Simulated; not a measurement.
## Which starts lead to the lowest Si2Sn5 cell?

These are results of DFT PBE, scalar-relativistic, plane waves, PAW, not measurements. Each cell gets a short relaxation within its symmetry: 420 eV, a coarse mesh through Γ, smearing of 0.2 eV, at most 16 steps to 0.08 eV/Å and 0.8 GPa. No spin polarisation. Energies are free energies per atom, good to about 0.1 eV/atom between metallic cells, end volumes are rough, and groups of ends are read at 0.1 Å.

The candidates are random cells on Wyckoff sites, with guessed sizes.

```tsv
#	made from	sites	V start (Å³/atom)
1	random sites (P6/mmm)	Si 2e; Sn 2e, 3g	24.9
2	random sites (F-43m)	Si 4a, 4c; Sn 16e, 4b	24.8
3	random sites (P4mm)	Si 1b, 1b; Sn 2c, 2c, 1b	28.6
4	random sites (F-43m)	Si 4c, 4a; Sn 16e, 4d	27.6
5	random sites (P4mm)	Si 2c; Sn 2c, 2c, 1b	23.9
6	random sites (I4/mmm)	Si 4e; Sn 8h, 2b	26.9
7	random sites (P3m1)	Si 1b, 1b; Sn 3d, 1a, 1c	29.3
8	random sites (P4mm)	Si 1a, 1b; Sn 2c, 2c, 1a	26.4
9	random sites (R3m)	Si 3a, 3a; Sn 9b, 3a, 3a	27.2
10	random sites (P-62m)	Si 1b, 1a; Sn 3f, 2c	29.8
11	random sites (I4/mmm)	Si 4c; Sn 8h, 2a	29.0
12	random sites (F-43m)	Si 4d, 4b; Sn 4a, 16e	27.0
13	random sites (R-3m)	Si 3a, 3b; Sn 6c, 9d	29.6
14	random sites (R-3m)	Si 6c; Sn 3a, 9d, 3b	26.0
15	random sites (F-43m)	Si 4d, 4c; Sn 16e, 4b	24.9
16	random sites (P6/mmm)	Si 2c; Sn 4h, 1b	24.0
17	random sites (F-43m)	Si 4a, 4d; Sn 16e, 4c	28.9
18	random sites (P4/mmm)	Si 1a, 1c; Sn 2f, 1b, 2h	30.0
19	random sites (P-6m2)	Si 1a, 1f; Sn 1d, 3j, 1c	25.8
20	random sites (P6/mmm)	Si 2e; Sn 1b, 3g, 1a	23.4
```

Problem. Which candidates end lowest after the short relaxation, and how do the others rank?

Solution. The lowest end has space group I4/mmm (No. 139) and 24.7 Å³/atom; only candidate 11 reaches it. The lowest start before relaxing, candidate 11, is that one. 3 other ends lie within 0.1 eV/atom of it, so the top isn't resolved yet.

```
 #  E start (eV/atom)  E end (eV/atom)  end group  V end (Å³/atom)  finished  same end as
11               0.09             0.00     I4/mmm             24.7       yes            -
 5               1.29             0.03       P4mm             27.1       yes            -
 8               1.59             0.06       P4mm             25.9       yes            -
16               1.94             0.10     P6/mmm             28.8       yes            -
13               0.32             0.11       R-3m             26.1       yes            -
 3               1.86             0.14       P4mm             32.2       yes            -
 7               0.63             0.14       P6mm             26.8       yes            -
 6               2.55             0.17     I4/mmm             35.8       yes            -
14               0.62             0.19       R-3m             28.9       yes            -
 9               1.70             0.19        R3m             27.0       yes            -
10               3.12             0.41      P-62m             39.3       yes            -
18               0.90             0.42     P4/mmm             33.5       yes            -
 1               3.36             0.59     P6/mmm             48.0       yes            -
15               2.28             0.71      F-43m             35.5       yes            -
 2               4.90             0.72      F-43m             35.1       yes            -
20               5.60             0.78     P6/mmm             51.6       yes            -
19               2.55             0.92      P-6m2             41.2       yes            -
12               3.94             1.00      F-43m             56.2       yes            -
17               1.91             1.10      F-43m             40.5       yes            -
 4               2.51             1.10      F-43m             39.6       yes           17
```

Energies count from the lowest end; groups are read at 0.1 Å. Ends are matched loosely, so a merged end can be a slightly distorted copy, and ends listed apart can be strained forms of one structure.

The runs shown took about 21 CPU minutes on Intel(R) Xeon(R) Platinum 8259CL CPU @ 2.50GHz (Skylake/Cascade Lake), a shared host. Some candidate types were left out of the draw beforehand, so a known form may be missing.
